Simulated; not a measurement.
All numbers below come from DFT PBE, scalar-relativistic, plane waves, PAW. Settings: cutoff 420 eV, Γ-centred meshes spaced at most about 0.3 Å⁻¹, and about 0.25 Å⁻¹ or finer for metals (2π included), Gaussian smearing. No spin polarisation.

These are static total energies at zero pressure.

Two forms of CdSb₂O₂ were relaxed alike.

A.

```cif
data_structure
_symmetry_space_group_name_H-M 'P-3m1'
_symmetry_Int_Tables_number 164
_cell_length_a 3.9144
_cell_length_b 3.9144
_cell_length_c 7.6366
_cell_angle_alpha 90.000
_cell_angle_beta 90.000
_cell_angle_gamma 120.000
_cell_volume 101.33
loop_
_atom_site_label
_atom_site_type_symbol
_atom_site_symmetry_multiplicity
_atom_site_Wyckoff_symbol
_atom_site_fract_x
_atom_site_fract_y
_atom_site_fract_z
_atom_site_occupancy
Cd1 Cd 1 a 0.00000 0.00000 0.00000 1
Sb1 Sb 2 d 0.66667 0.33333 0.31325 1
O1 O 2 d 0.66667 0.33333 0.59180 1
```

B.

```cif
data_structure
_symmetry_space_group_name_H-M 'P6/mmm'
_symmetry_Int_Tables_number 191
_cell_length_a 5.5871
_cell_length_b 5.5871
_cell_length_c 4.0959
_cell_angle_alpha 90.000
_cell_angle_beta 90.000
_cell_angle_gamma 120.000
_cell_volume 110.73
loop_
_atom_site_label
_atom_site_type_symbol
_atom_site_symmetry_multiplicity
_atom_site_Wyckoff_symbol
_atom_site_fract_x
_atom_site_fract_y
_atom_site_fract_z
_atom_site_occupancy
Cd1 Cd 1 b 0.00000 0.00000 0.50000 1
Sb1 Sb 2 d 0.33333 0.66667 0.50000 1
O1 O 2 c 0.33333 0.66667 0.00000 1
```

Question: Which would you expect to be lower, and how large is the difference?

Answer: A is lower, by 89 meV/atom. A has space group P-3m1 (No. 164), 20.3 Å³/atom and no gap on its mesh; B has space group P6/mmm (No. 191), 22.1 Å³/atom and no gap. The shortest distance is 2.13 Å (Sb–O) in A and 2.05 Å (Sb–O) in B. The denser one is the lower, and pressure would at first widen the difference. In A, around Cd lie 6 Sb at 3.29 Å; Sb is surrounded by 1 O at 2.13 Å, 3 O at 2.37 Å and 3 Cd at 3.29 Å; O is surrounded by 1 Sb at 2.13 Å, 3 Sb at 2.37 Å and 3 O at 2.66 Å. In B, Cd has 6 Sb at 3.23 Å; Sb is surrounded by 2 O at 2.05 Å, 3 Cd at 3.23 Å and 3 Sb at 3.23 Å; O has 2 Sb at 2.05 Å. Both come from invented guesses. The lowest form computed isn't among them: it has space group P4/mbm (No. 127), 22.9 Å³/atom and lies 70 meV/atom below the best shown.

Spin–orbit coupling, which can matter for Sb, is left out. Cells relaxed within their symmetry can be saddle points. Some candidate types were left out of the draw beforehand, so a known form may be missing.
